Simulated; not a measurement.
Start of a relaxation of ScAl₃N₄:

```cif
data_structure
_symmetry_space_group_name_H-M 'P-43m'
_symmetry_Int_Tables_number 215
_cell_length_a 4.5052
_cell_length_b 4.5052
_cell_length_c 4.5052
_cell_angle_alpha 90.000
_cell_angle_beta 90.000
_cell_angle_gamma 90.000
_cell_volume 91.44
loop_
_atom_site_label
_atom_site_type_symbol
_atom_site_symmetry_multiplicity
_atom_site_Wyckoff_symbol
_atom_site_fract_x
_atom_site_fract_y
_atom_site_fract_z
_atom_site_occupancy
Sc1 Sc 1 a 0.00000 0.00000 0.00000 1
Al1 Al 3 c 0.50000 0.00000 0.50000 1
N1 N 4 e 0.76000 0.24000 0.76000 1
```

Method: DFT PBE, scalar-relativistic, plane waves, PAW. Cutoff 420 eV, Gaussian smearing, Γ-centred meshes. Cell and atoms relax first on a coarse mesh, the cell is then made exact in the group found at 0.06 to 0.08 Å, and last on a converged mesh; the steps can't lower the symmetry of their start. No spin polarisation.

A guess keeps its type if space group and coordination stay and the shape of the cell changes little (axis ratios within about 15 %, angles within 6°); the volume may change.

Problem. Does this structure survive the relaxation?

Solution. It keeps its type. The symmetry stays P-43m (No. 215). The volume per atom grows by 1.6 %, from 11.4 to 11.6 Å³. The shortest distance goes from 1.87 Å (Sc–N) to 1.93 Å (Al–N). Counting neighbours within 15 % of an atom's shortest distance, the start has Al 4, N 4, Sc 4 and the end Al 4, N 4, Sc 4.

The last run used a 6×6×6 mesh for its 8-atom cell and Gaussian smearing of 0.02 eV. A structure relaxed within its symmetry needn't be a true minimum. Another cell of the same search, in Pmn2_1, lies 72 meV/atom lower, so this cell isn't the stable form at this level.

Timing: 3 of the runs behind this (PBE cell relaxation; inputs of 8 to 16 atoms) took 4.3 to 71 s of wall time each, on one thread of Intel Xeon 6975P-C (Granite Rapids). Launch command: `dft run input.yaml --threads 1 --pin off --max-ram 2560MiB --backend cpu --events-out ev --progress --plain --runs-dir out`. The hosts were shared, and the program was a development build.
